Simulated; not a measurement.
# LaSi2: a relaxation, part 2 of 3

The task, for LaSi2: find the bulk's equilibrium cell.

DFT PBE, scalar-relativistic, plane waves, PAW. Earlier steps stand in the parts before.

## Step 3: Full relaxation

input.yaml

```yaml
crystal:
  lattice:
    - [-2.0846519655, 2.0846519655, 7.2482833492]
    - [2.0846519655, -2.0846519655, 7.2482833492]
    - [2.0846519655, 2.0846519655, -7.2482833492]
  atoms:
    - { symbol: La, position: [0.0, 0.0, 0.0] }
    - { symbol: La, position: [0.75, 0.25, 0.5] }
    - { symbol: Si, position: [0.4165, 0.4165, 0.0] }
    - { symbol: Si, position: [0.1665, 0.6665, 0.5] }
    - { symbol: Si, position: [0.3335, 0.8335, 0.5] }
    - { symbol: Si, position: [0.5835, 0.5835, 0.0] }
basis:
  ecutwfc: 420
kpoints:
  mp_grid: { grid: [12, 12, 12] }
hamiltonian:
  xc: pbe
scf:
  occupations: { method: gaussian, width: 0.1 }
output:
  forces: true
  stress: true
  eigenvalues: true
relax:
  adjacent_minimum: "off"
  f_tol: 0.005
  max_steps: 80
  cell: { stress_tol: 0.05 }
```

The run is started by

```
$ dft run input.yaml --threads 4 --pin off --max-ram 10240MiB --backend cpu --events-out ev --progress --plain --runs-dir out
```

Log:

```text
Warning: RAYON_NUM_THREADS=4 ignored (pool sized by the plan → 4); use --threads N
basis.fft_grid_basis auto: the FFT boxes are laid along the combinations [[1, 0, 1], [0, 1, 1], [0, 0, 1]] of the cell's own vectors, 4.169, 4.169 and 7.825 Å long. The dense box has 30×30×54 points. Along the cell's own vectors, as sized, it would have 54×54×54, 3.24 times as many. Of the 16 symmetry operations that the crystal satisfies within crystal.symmetry.tolerance (time reversal apart; of a slab, those that keep its plane) the dense box along the cell's own vectors carries 16, and the one as laid loses 12 of those. basis.fft_grid_basis: typed keeps the cell's own vectors: state it where this run's energies or levels are differenced outside the engine with another run's, or held beside a run that keeps those vectors.
Engine: dft, x86_64-unknown-linux-gnu
Pseudopotentials: kind: paw
Pseudopotential: La, paw, valence charge 11, recommended cutoff 420 eV (normal), La.paw
Pseudopotential: Si, paw, valence charge 4, recommended cutoff 420 eV (normal), Si.paw
Functional definition: PBE
  parameter kappa = 0.804
  parameter beta = 0.06672455060314922
  exchange = pbe_x(kappa = kappa, mu = beta*pi^2/3)
  correlation = pbe_c(beta = beta)
Crystal: 6 atoms, lattice volume = 125.998 Å³
Basis set: ecut = 420 eV, 2437 PW (Γ), FFT grids on a1+a3, a2+a3, a3, exchange–correlation on 60×60×108 points (8 copies of the dense FFT grid, shifted against one another)
Bands: 25, of which v1, the nominal top of the filled ones, is band 19 counted from 1 (18 counted from 0)
Symmetry: 16 space group operations
Space group: I41/amd (ITA 141), of the structure as read, at distance tolerance 5.0e-5 Å
k-points: 163 of 1728
Non-local potential: La, projectors of the file, l = 0: 3, l = 1: 2, l = 2: 2, l = 3: 3
Non-local potential: Si, projectors of the file, l = 0: 2, l = 1: 2, l = 2: 2
PAW form: soft (Blöchl's): semilocal exchange-correlation on the pseudo side does not see the compensation charge
PAW one-centre angular grid: La, 590 points (default); XC on 64 Gauss nodes
PAW one-centre angular grid: Si, 110 points (default); XC on 64 Gauss nodes
Initial density: superposition of atomic densities (neutral atoms: chi_scale 0, normalization atom), corrected by the library's trained network
Initial wavefunctions: pseudopotential atomic-orbital guess
Functional: x = pbe(κ = 0.804, μ = 0.2195149727645171), c = pbe(β = 0.06672455060314922)
SCF iter   1: F=—  HF=-15047.332064 eV  |F-HF|=—  |Δ(HF+E_count)|=         —  Δρ=1.67e-3  dr2=3.57e-3  ethr=1.77e-3  ⟨swp⟩=6.9  Hψ=22659  notcnv=0
preconditioner: auto → Kerker (q_TF=auto, 2.234 Å⁻¹)  [metal: Δε(μ)=0.019 eV  Ē_g=9.984 eV  σ=0.100 eV  W_gap=0.10  n_scr=24 (ndim 8)  ℏωp=19.3 eV  f_vac=0.000  D(μ)=2.85/eV (n_scr^D=20)]
SCF iter   2: F=—  HF=-15047.330757 eV  |F-HF|=—  |Δ(HF+E_count)|=   1.31e-3  Δρ=9.50e-4  dr2=1.10e-3  ethr=9.39e-6  ⟨swp⟩=2.1  Hψ=8190  notcnv=0
SCF iter   3: F=—  HF=-15047.330719 eV  |F-HF|=—  |Δ(HF+E_count)|=   3.88e-5  Δρ=1.56e-4  dr2=4.85e-5  ethr=2.90e-6  ⟨swp⟩=2.3  Hψ=5897  notcnv=0
SCF iter   4: F=—  HF=-15047.330708 eV  |F-HF|=—  |Δ(HF+E_count)|=   1.04e-5  Δρ=8.01e-5  dr2=1.18e-5  ethr=1.28e-7  ⟨swp⟩=2.4  Hψ=6400  notcnv=0
SCF iter   5: F=—  HF=-15047.330707 eV  |F-HF|=—  |Δ(HF+E_count)|=   1.16e-6  Δρ=1.16e-5  dr2=1.97e-7  ethr=3.09e-8  ⟨swp⟩=2.3  Hψ=6168  notcnv=0
SCF iter   6: F=-15047.330707 eV  HF=-15047.330707 eV  |F-HF|=2.11e-9  |Δ(HF+E_count)|=   8.74e-9  Δρ=3.24e-6  dr2=1.42e-8  ethr=2.63e-10  ⟨swp⟩=10.9  Hψ=20415  notcnv=0
SCF 1 converged in 6 iterations: F = -15047.330707 eV  dr2 = 1.42e-8
relax step   1: F+E_penalty+E_count = -15047.33070714 eV  Δ(F+E_penalty+E_count) = +0.000e0 eV  max|allowed force component| = 2.815e-2 eV/Å  Δτ_max = 0.0000 Å  P = +2.554 GPa  Ω = 125.998 Å³  (6 SCF iters, dr2 threshold 1.00e-7 eV, accepted)
Crystal: 6 atoms, lattice volume = 131.453 Å³
Basis set: ecut = 420 eV, 2527 PW (Γ), FFT grids on a1+a3, a2+a3, a3, exchange–correlation on 60×60×108 points (8 copies of the dense FFT grid, shifted against one another)
Initial density: handed on by an earlier stage of this run
Initial wavefunctions: those handed on with the density
iter 1 solved again at ethr=5.07e-5 eV; its pass at ethr=3.10e-3 eV (dr2=1.93e-2 eV) is discarded
SCF iter   1: F=—  HF=-15047.406525 eV  |F-HF|=—  |Δ(HF+E_count)|=         —  Δρ=3.10e-3  dr2=2.00e-2  ethr=5.07e-5  ⟨swp⟩=1.6  Hψ=34075  notcnv=0
preconditioner: auto → Kerker (q_TF=auto, 2.219 Å⁻¹)  [metal: Δε(μ)=0.000 eV  Ē_g=9.920 eV  σ=0.100 eV  W_gap=0.00  n_scr=24 (ndim 8)  ℏωp=18.9 eV  f_vac=0.000  D(μ)=2.88/eV (n_scr^D=20)]
SCF iter   2: F=—  HF=-15047.402155 eV  |F-HF|=—  |Δ(HF+E_count)|=   4.37e-3  Δρ=1.90e-3  dr2=7.74e-3  ethr=5.07e-5  ⟨swp⟩=1.0  Hψ=4075  notcnv=0
SCF iter   3: F=—  HF=-15047.399700 eV  |F-HF|=—  |Δ(HF+E_count)|=   2.46e-3  Δρ=2.40e-4  dr2=7.18e-5  ethr=2.04e-5  ⟨swp⟩=2.1  Hψ=5740  notcnv=0
SCF iter   4: F=—  HF=-15047.399674 eV  |F-HF|=—  |Δ(HF+E_count)|=   2.62e-5  Δρ=6.73e-5  dr2=1.36e-5  ethr=1.89e-7  ⟨swp⟩=2.0  Hψ=6992  notcnv=0
SCF iter   5: F=-15047.399670 eV  HF=-15047.399670 eV  |F-HF|=9.27e-8  |Δ(HF+E_count)|=   3.80e-6  Δρ=1.30e-5  dr2=3.93e-7  ethr=1.58e-9  ⟨swp⟩=8.3  Hψ=27393  notcnv=0
the search or the solves at the SCF's close seem to have found levels that the self-consistency loop had missed (the run counts 3). By its estimate they hold under 1e-12 electrons; where the run keeps them, the occupations were computed again with them
SCF 2 converged in 5 iterations: F = -15047.399670 eV  dr2 = 3.93e-7
relax step   2: F+E_penalty+E_count = -15047.39966992 eV  Δ(F+E_penalty+E_count) = -6.896e-2 eV  max|allowed force component| = 1.108e-1 eV/Å  Δτ_max = 0.0154 Å  P = -0.807 GPa  Ω = 131.453 Å³  energy of the carried Pulay correction = -5.437e-4 eV  (5 SCF iters, dr2 threshold 6.00e-7 eV, accepted)
Crystal: 6 atoms, lattice volume = 131.139 Å³
Basis set: ecut = 420 eV, 2551 PW (Γ), FFT grids on a1+a3, a2+a3, a3, exchange–correlation on 60×60×108 points (8 copies of the dense FFT grid, shifted against one another)
iter 1 solved again at ethr=6.37e-6 eV; its pass at ethr=3.10e-3 eV (dr2=2.42e-3 eV) is discarded
SCF iter   1: F=—  HF=-15047.413279 eV  |F-HF|=—  |Δ(HF+E_count)|=         —  Δρ=1.15e-3  dr2=2.45e-3  ethr=6.37e-6  ⟨swp⟩=2.1  Hψ=35713  notcnv=0
preconditioner: auto → Kerker (q_TF=auto, 2.219 Å⁻¹)  [metal: Δε(μ)=0.024 eV  Ē_g=9.946 eV  σ=0.100 eV  W_gap=0.13  n_scr=24 (ndim 8)  ℏωp=18.9 eV  f_vac=0.000  D(μ)=3.01/eV (n_scr^D=20)]
SCF iter   2: F=—  HF=-15047.412811 eV  |F-HF|=—  |Δ(HF+E_count)|=   4.68e-4  Δρ=7.10e-4  dr2=9.70e-4  ethr=6.37e-6  ⟨swp⟩=1.0  Hψ=4075  notcnv=0
SCF iter   3: F=—  HF=-15047.412532 eV  |F-HF|=—  |Δ(HF+E_count)|=   2.79e-4  Δρ=8.41e-5  dr2=9.00e-6  ethr=2.55e-6  ⟨swp⟩=2.6  Hψ=6497  notcnv=0
SCF iter   4: F=—  HF=-15047.412506 eV  |F-HF|=—  |Δ(HF+E_count)|=   2.60e-5  Δρ=1.71e-5  dr2=8.92e-7  ethr=1.58e-9  ⟨swp⟩=10.8  Hψ=27552  notcnv=0
SCF iter   5: F=-15047.412506 eV  HF=-15047.412506 eV  |F-HF|=4.41e-9  |Δ(HF+E_count)|=   2.00e-7  Δρ=4.38e-6  dr2=2.93e-8  ethr=1.58e-9  ⟨swp⟩=5.2  Hψ=15229  notcnv=0
SCF 3 converged in 5 iterations: F = -15047.412506 eV  dr2 = 2.93e-8
relax step   3: F+E_penalty+E_count = -15047.41250620 eV  Δ(F+E_penalty+E_count) = -1.284e-2 eV  max|allowed force component| = 1.414e-1 eV/Å  Δτ_max = 0.0053 Å  P = -0.572 GPa  Ω = 131.139 Å³  energy of the carried Pulay correction = -5.130e-4 eV  (5 SCF iters, dr2 threshold 6.00e-7 eV, accepted)
Crystal: 6 atoms, lattice volume = 130.261 Å³
Basis set: ecut = 420 eV, 2543 PW (Γ), FFT grids on a1+a3, a2+a3, a3, exchange–correlation on 60×60×108 points (8 copies of the dense FFT grid, shifted against one another)
iter 1 solved again at ethr=1.76e-5 eV; its pass at ethr=3.10e-3 eV (dr2=6.71e-3 eV) is discarded
SCF iter   1: F=—  HF=-15047.424753 eV  |F-HF|=—  |Δ(HF+E_count)|=         —  Δρ=2.27e-3  dr2=6.96e-3  ethr=1.76e-5  ⟨swp⟩=2.1  Hψ=37798  notcnv=0
preconditioner: auto → Kerker (q_TF=auto, 2.222 Å⁻¹)  [metal: Δε(μ)=0.006 eV  Ē_g=9.973 eV  σ=0.100 eV  W_gap=0.04  n_scr=24 (ndim 8)  ℏωp=19.0 eV  f_vac=0.000  D(μ)=3.03/eV (n_scr^D=24)]
SCF iter   2: F=—  HF=-15047.423377 eV  |F-HF|=—  |Δ(HF+E_count)|=   1.38e-3  Δρ=1.40e-3  dr2=2.70e-3  ethr=1.76e-5  ⟨swp⟩=1.0  Hψ=4075  notcnv=0
SCF iter   3: F=—  HF=-15047.422641 eV  |F-HF|=—  |Δ(HF+E_count)|=   7.36e-4  Δρ=1.37e-4  dr2=3.45e-5  ethr=7.10e-6  ⟨swp⟩=2.3  Hψ=5703  notcnv=0
SCF iter   4: F=—  HF=-15047.422634 eV  |F-HF|=—  |Δ(HF+E_count)|=   6.59e-6  Δρ=3.96e-5  dr2=3.61e-6  ethr=9.07e-8  ⟨swp⟩=2.2  Hψ=6806  notcnv=0
SCF iter   5: F=-15047.422633 eV  HF=-15047.422634 eV  |F-HF|=6.25e-8  |Δ(HF+E_count)|=   7.30e-7  Δρ=1.12e-5  dr2=2.36e-7  ethr=1.58e-9  ⟨swp⟩=11.3  Hψ=27969  notcnv=0
SCF 4 converged in 5 iterations: F = -15047.422633 eV  dr2 = 2.36e-7
relax step   4: F+E_penalty+E_count = -15047.42263348 eV  Δ(F+E_penalty+E_count) = -1.013e-2 eV  max|allowed force component| = 8.777e-2 eV/Å  Δτ_max = 0.0056 Å  P = +0.184 GPa  Ω = 130.261 Å³  energy of the carried Pulay correction = -4.269e-4 eV  (5 SCF iters, dr2 threshold 6.00e-7 eV, accepted)
Crystal: 6 atoms, lattice volume = 130.458 Å³
Basis set: ecut = 420 eV, 2535 PW (Γ), FFT grids on a1+a3, a2+a3, a3, exchange–correlation on 60×60×108 points (8 copies of the dense FFT grid, shifted against one another)
iter 1 solved again at ethr=8.33e-7 eV; its pass at ethr=3.10e-3 eV (dr2=3.16e-4 eV) is discarded
SCF iter   1: F=—  HF=-15047.423909 eV  |F-HF|=—  |Δ(HF+E_count)|=         —  Δρ=5.53e-4  dr2=4.93e-4  ethr=8.33e-7  ⟨swp⟩=3.9  Hψ=35331  notcnv=0
eigensolver tolerance schedule calibrated: the retry pair's looser diagonalisation under-reported the residual by θ = 0.36 (0.10/decade); ethr = c·dr2/N_el runs at the constant in force after the calibration composes with the one it found (an armed cap, an earlier calibration), c = 9.9e-2
preconditioner: auto → Kerker (q_TF=auto, 2.221 Å⁻¹)  [metal: Δε(μ)=0.005 eV  Ē_g=9.962 eV  σ=0.100 eV  W_gap=0.03  n_scr=24 (ndim 8)  ℏωp=19.0 eV  f_vac=0.000  D(μ)=3.05/eV (n_scr^D=24)]
SCF iter   2: F=—  HF=-15047.423784 eV  |F-HF|=—  |Δ(HF+E_count)|=   1.26e-4  Δρ=3.29e-4  dr2=1.66e-4  ethr=8.33e-7  ⟨swp⟩=1.8  Hψ=5032  notcnv=0
SCF iter   3: F=—  HF=-15047.423734 eV  |F-HF|=—  |Δ(HF+E_count)|=   4.93e-5  Δρ=3.11e-5  dr2=1.58e-6  ethr=4.32e-7  ⟨swp⟩=2.0  Hψ=5789  notcnv=0
SCF iter   4: F=-15047.423734 eV  HF=-15047.423734 eV  |F-HF|=2.76e-8  |Δ(HF+E_count)|=   1.22e-7  Δρ=8.43e-6  dr2=1.37e-7  ethr=1.36e-9  ⟨swp⟩=10.0  Hψ=26529  notcnv=0
SCF 5 converged in 4 iterations: F = -15047.423734 eV  dr2 = 1.37e-7
relax step   5: F+E_penalty+E_count = -15047.42373415 eV  Δ(F+E_penalty+E_count) = -1.101e-3 eV  max|allowed force component| = 1.073e-2 eV/Å  Δτ_max = 0.0039 Å  P = -0.004 GPa  Ω = 130.458 Å³  energy of the carried Pulay correction = -4.462e-4 eV  (4 SCF iters, dr2 threshold 5.21e-7 eV, accepted)
Crystal: 6 atoms, lattice volume = 130.479 Å³
iter 1 solved again at ethr=5.13e-8 eV; its pass at ethr=3.10e-3 eV (dr2=1.95e-5 eV) is discarded
SCF iter   1: F=—  HF=-15047.423815 eV  |F-HF|=—  |Δ(HF+E_count)|=         —  Δρ=1.36e-4  dr2=2.64e-5  ethr=5.13e-8  ⟨swp⟩=4.5  Hψ=35994  notcnv=0
preconditioner: auto → Kerker (q_TF=auto, 2.221 Å⁻¹)  [metal: Δε(μ)=0.017 eV  Ē_g=9.965 eV  σ=0.100 eV  W_gap=0.09  n_scr=24 (ndim 8)  ℏωp=19.0 eV  f_vac=0.000  D(μ)=3.04/eV (n_scr^D=24)]
SCF iter   2: F=—  HF=-15047.423798 eV  |F-HF|=—  |Δ(HF+E_count)|=   1.63e-5  Δρ=8.23e-5  dr2=9.80e-6  ethr=5.13e-8  ⟨swp⟩=1.0  Hψ=4075  notcnv=0
SCF iter   3: F=—  HF=-15047.423795 eV  |F-HF|=—  |Δ(HF+E_count)|=   2.78e-6  Δρ=7.09e-6  dr2=8.93e-8  ethr=2.58e-8  ⟨swp⟩=2.1  Hψ=5520  notcnv=0
SCF iter   4: F=-15047.423795 eV  HF=-15047.423795 eV  |F-HF|=1.68e-9  |Δ(HF+E_count)|=   1.36e-8  Δρ=1.96e-6  dr2=7.48e-9  ethr=3.99e-11  ⟨swp⟩=8.8  Hψ=24379  notcnv=0
SCF 6 converged in 4 iterations: F = -15047.423795 eV  dr2 = 7.48e-9
relax step   6: F+E_penalty+E_count = -15047.42379549 eV  Δ(F+E_penalty+E_count) = -6.133e-5 eV  max|allowed force component| = 1.196e-3 eV/Å  Δτ_max = 0.0001 Å  P = +0.001 GPa  Ω = 130.479 Å³  energy of the carried Pulay correction = -4.483e-4 eV  (4 SCF iters, dr2 threshold 1.51e-8 eV, accepted)
Initial wavefunctions: pseudopotential atomic-orbital guess (no wavefunctions were taken with the density)
iter 1 solved again at ethr=4.58e-7 eV; its pass at ethr=3.10e-3 eV (dr2=1.74e-4 eV) is discarded
SCF iter   1: F=—  HF=-15047.424887 eV  |F-HF|=—  |Δ(HF+E_count)|=         —  Δρ=4.67e-5  dr2=2.65e-7  ethr=4.58e-7  ⟨swp⟩=3.5  Hψ=33829  notcnv=0
eigensolver tolerance schedule: the retry pair's looser diagonalisation over-reported the residual by 657.11 of it (diagonalisation noise at 0.11 of the residual, at the tolerance the schedule requests for it); recorded, not acted on — ethr = c·dr2/N_el stays at c = 1.0e-1
preconditioner: auto → Kerker (q_TF=auto, 2.221 Å⁻¹)  [metal: Δε(μ)=0.017 eV  Ē_g=9.964 eV  σ=0.100 eV  W_gap=0.09  n_scr=24 (ndim 8)  ℏωp=19.0 eV  f_vac=0.000  D(μ)=3.04/eV (n_scr^D=24)]
SCF iter   2: F=—  HF=-15047.424878 eV  |F-HF|=—  |Δ(HF+E_count)|=   8.99e-6  Δρ=2.48e-5  dr2=7.66e-8  ethr=6.96e-10  ⟨swp⟩=2.3  Hψ=7260  notcnv=0
SCF iter   3: F=—  HF=-15047.424879 eV  |F-HF|=—  |Δ(HF+E_count)|=   1.07e-6  Δρ=7.82e-7  dr2=5.49e-10  ethr=2.01e-10  ⟨swp⟩=2.8  Hψ=7516  notcnv=0
SCF iter   4: F=—  HF=-15047.424879 eV  |F-HF|=—  |Δ(HF+E_count)|=  2.62e-10  Δρ=3.50e-7  dr2=1.64e-10  ethr=1.00e-12  ⟨swp⟩=8.0  Hψ=18177  notcnv=0
SCF iter   5: F=-15047.424879 eV  HF=-15047.424879 eV  |F-HF|=1.82e-12  |Δ(HF+E_count)|=  2.91e-11  Δρ=6.83e-8  dr2=8.57e-12  ethr=1.00e-12  ⟨swp⟩=4.6  Hψ=14269  notcnv=0
SCF 7 converged in 5 iterations: F = -15047.424879 eV  dr2 = 8.57e-12
relax step   7: F+E_penalty+E_count = -15047.42487920 eV  Δ(F+E_penalty+E_count) = -1.084e-3 eV  max|allowed force component| = 1.298e-3 eV/Å  Δτ_max = 0.0000 Å  P = +0.014 GPa  Ω = 130.479 Å³  stress off target by 2.41e-2 GPa  SCF on the basis re-selected at this cell (its energy is not comparable with the rows above)  (5 SCF iters)
basis re-selected at this cell: Δ(F+E_penalty+E_count) = -1.084e-3 eV, ΔP = +0.013 GPa vs the last step (what re-selecting the basis moved, of the pressure what is left beyond the Pulay correction that the steps carried, after the strain that the cell walked since its last selection, with what the two solves' SCF thresholds leave and, on support functions, any second-order correction that the steps lacked; it is no measure of the basis error at this ecutwfc). This SCF's stress stands 2.41e-2 GPa from its target on what of the cell is left free (relax.cell.stress_tol is 5.00e-2 GPa) and its largest allowed force component is 1.30e-3 eV/Å (relax.f_tol is 5.00e-3 eV/Å): within both
SCF converged after 5 iterations
Free energy (F): -15047.424879 eV
Harris-Foulkes:  -15047.424879 eV  (|F-HF|=1.82e-12)
Internal energy: -15047.409674 eV  (E = F + TS)
E sigma→0 (E₀):  -15047.417276 eV
Entropy (-TS):   -0.015206 eV (-2.534 meV/atom)
Fermi energy:    10.869745 eV
--- Per-component energies (eV) ---
  E_band       = -11.940705
  E_kinetic    = 548.239129
  E_local      = -673.360057  (includes V_loc(G=0)·N_el)
  E_nonlocal   = 294.299171
  E_hartree    = 220.909441
  E_xc         = -502.100834
  E_vxc        = -485.839175  (∫ρ·V_xc dr)
  E_paw        = -12883.985514  (= ΣΔE_a)
  E_vpaw       = -137.098717  (= ΣTr[D̂ρ^β])
  E_aug_tail   = 0.000024  (compensation charges beyond the density's cutoff)
  E_ewald      = -2051.411033
  E_smearing   = -0.015206  (= −TS)
  E_closure    = 0.000000  (closes the sum)
  Σ components = -15047.424879   (vs F -15047.424879, Δ=0.00e0)
--- Forces (eV/Å), atoms counted from 1 ---
  atom   1  La     0.00000000     0.00000000     0.00000000
  atom   2  La     0.00000000     0.00000000     0.00000000
  atom   3  Si    -0.00000000     0.00000000    -0.00129785
  atom   4  Si     0.00000000     0.00000000    -0.00129785
  atom   5  Si     0.00000000     0.00000000     0.00129785
  atom   6  Si     0.00000000     0.00000000     0.00129785
  max |Σ_I F_I| component: 6.94e-18 eV/Å
--- Stress (GPa, compression-positive) ---
        0.024097      -0.000000       0.000000
       -0.000000       0.024097      -0.000000
       -0.000000       0.000000      -0.006422
  P = ⅓ Tr σ = 0.0139 GPa (0.139 kbar)
--- Band table (eV; the first three rows and the last of 163) ---
  k-point 0: bands = ["-21.6678", "-21.6158", "-5.8698", "-5.3812", "-5.3812", "-5.3604", "-5.3604", "-5.2121", "-0.3956", "2.2474", "2.7171", "7.3184", "7.3184", "8.1076", "8.2439", "8.5759", "8.5759", "9.8831", "10.1548", "10.9249", "11.5667", "12.0366", "12.0366", "12.1715", "12.1715"]
  k-point 1: bands = ["-21.6649", "-21.6149", "-5.8489", "-5.4083", "-5.4018", "-5.4014", "-5.3785", "-5.2080", "-0.2550", "2.2443", "2.7794", "6.8394", "6.8801", "8.1140", "8.3881", "8.6707", "8.7608", "10.2295", "10.2738", "10.8247", "11.3881", "11.4033", "11.9506", "12.2367", "12.2913"]
  k-point 2: bands = ["-21.6570", "-21.6125", "-5.7924", "-5.4956", "-5.4740", "-5.4526", "-5.4253", "-5.2066", "0.1046", "2.2623", "2.8336", "6.2218", "6.2707", "7.5518", "8.2409", "8.8556", "9.8522", "9.9968", "10.5467", "10.7010", "10.9982", "11.1003", "11.7584", "12.5417", "12.6634"]
  k-point 162: bands = ["-21.6419", "-21.6419", "-5.5654", "-5.5654", "-5.4434", "-5.4434", "-5.2962", "-5.2962", "0.4656", "0.4656", "5.2914", "5.2914", "7.3651", "7.3651", "8.4905", "8.4905", "8.5895", "8.5895", "11.1384", "11.1384", "11.8476", "11.8476", "12.5270", "12.5270", "12.7436"]
--- Relaxed structure (6 steps of the walk, 6 accepted, 1 SCFs on fresh bases) ---
  F+E_penalty+E_count = -15047.42487920 eV   max|allowed force component| = 1.298e-3 eV/Å   (the final SCF, on the basis selected at the relaxed cell)
  cell:  # Å, volume = 130.4790 Å³
    - [-2.1656124198232924, 2.1656124198232924, 6.955354237064595]
    - [2.1656124198232924, -2.1656124198232924, 6.955354237064595]
    - [2.1656124198232924, 2.1656124198232924, -6.955354237064595]
  atoms:
    - { symbol: La, position: [7.977629057820384e-20, 7.977629057820384e-20, 2.6393361173979875e-35] }
    - { symbol: La, position: [0.75, 0.25, 0.5] }
    - { symbol: Si, position: [0.41519624932708693, 0.41519624932708693, -8.077795177990299e-35] }
    - { symbol: Si, position: [0.165196249327087, 0.665196249327087, 0.5] }
    - { symbol: Si, position: [0.3348037506729131, 0.8348037506729131, 0.5] }
    - { symbol: Si, position: [0.584803750672913, 0.584803750672913, -4.4563272298937215e-35] }
```

Run time: 49 s. Hardware: 4 threads of Intel Xeon Platinum 8488C (Sapphire Rapids), shared host; peak memory 0.84 GiB.

Step by step:

```
step  E - E(step 1) (eV/cell)  largest force component (eV/Å)  pressure (GPa)  volume (Å³)
   1                   0.0000                          0.0282            2.55       126.00
   2                  -0.0690                          0.1108           -0.81       131.45
   3                  -0.0818                          0.1414           -0.57       131.14
   4                  -0.0919                          0.0878            0.18       130.26
   5                  -0.0930                          0.0107            0.00       130.46
   6                  -0.0931                          0.0012            0.00       130.48
   7                  -0.0942                          0.0013            0.01       130.48
```

Step 1 is the start. Step 7 repeats the geometry before it on a plane-wave basis chosen anew for that cell, so its energy need not be comparable with the rows above.

Lengths and angles in the start's conventional setting:

|  | before | after | change |
| --- | --- | --- | --- |
| a (Å) | 4.169 | 4.331 | +3.9 % |
| b (Å) | 4.169 | 4.331 | +3.9 % |
| c (Å) | 14.497 | 13.911 | -4.0 % |
| volume (Å³/atom) | 21.00 | 21.75 | +3.6 % |
| shortest distance (Å) | 2.407 | 2.359 | -2.0 % |
| space group (0.01 Å) | I4_1/amd | I4_1/amd | same |

The run keeps the 16 symmetry operations of the start, so it could not have lowered the symmetry.

(Part 2 of 3 ends here.)
